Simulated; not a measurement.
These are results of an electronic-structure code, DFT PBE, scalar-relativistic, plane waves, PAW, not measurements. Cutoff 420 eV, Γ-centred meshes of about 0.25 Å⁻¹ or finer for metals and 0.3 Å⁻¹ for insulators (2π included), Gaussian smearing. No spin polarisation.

These are static total energies at zero pressure.

Compare these two cells of Si₄Mo₃, each relaxed at this level.

A.

```xyz
7
Lattice="5.2596 0.0000 0.0000 -2.6298 4.5549 0.0000 0.0000 0.0000 4.4487" Properties=species:S:1:pos:R:3 pbc="T T T"
Si    0.0000    0.0000    3.3322
Si    0.0000    0.0000    1.1165
Si    0.0000    3.0366    0.0000
Si    2.6298    1.5183    0.0000
Mo    2.6298    0.0000    2.2243
Mo   -1.3149    2.2775    2.2243
Mo    1.3149    2.2775    2.2243
```

B.

```xyz
14
Lattice="-3.7218 3.7218 3.7218 3.7218 -3.7218 3.7218 3.7218 3.7218 -3.7218" Properties=species:S:1:pos:R:3 pbc="T T T"
Si   -0.6173    3.1045    0.6173
Si    3.1045    0.6173   -0.6173
Si    1.2436    4.9654   -1.2436
Si    0.6173   -0.6173    3.1045
Si   -1.2436    1.2436    4.9654
Si    4.9654   -1.2436    1.2436
Si    2.4781    2.4781    2.4781
Si    0.6173    0.6173    0.6173
Mo    1.8609    2.7913    0.0000
Mo    0.0000    1.8609    2.7913
Mo    0.9304    0.0000    5.5826
Mo    5.5826    0.9304    0.0000
Mo    2.7913    0.0000    1.8609
Mo    0.0000    5.5826    0.9304
```

Question: Which would you expect to be lower, and how large is the difference?

Answer: B is lower, by 61 meV/atom. A has space group P6/mmm (No. 191), 15.2 Å³/atom and no gap on its mesh; B has space group I-43d (No. 220), 14.7 Å³/atom and no gap. Counting Si atoms around Mo (those within 1.25 times the shortest such distance or 1.15 times the sum of covalent radii), A and B both have Mo 8. A holds Si–Si chains (shortest 2.22 Å); in B the shortest Si–Si distance is 2.78 Å, near bonding range too. The denser one is the lower, and pressure would at first widen the difference. Both come from trial cells of a structure search, whose lowest cell (I4/mmm, 13.9 Å³/atom) lies 0.47 eV/atom below the lower of the two.

Trial moments fell under 0.15 μB along the way in P6/mmm and I-43d; another start might hold them. Cells relaxed within their symmetry can be saddle points. Some candidate types were left out of the draw beforehand, so a known form may be missing.

Wall times with 7 to 14 atoms in the input, where recorded: PBE single point (2 runs), 12 to 34 s each; PBE cell relaxation (3 runs), 32 s to 3 min each. They ran on one thread of Intel Xeon 6975P-C (Granite Rapids). Launch command: `dft run input.yaml --threads 1 --pin off --max-ram 2560MiB --backend cpu --events-out ev --progress --plain --runs-dir out`. This isn't a like-for-like benchmark. The hosts were shared, so the times are rough. The program was a development build.
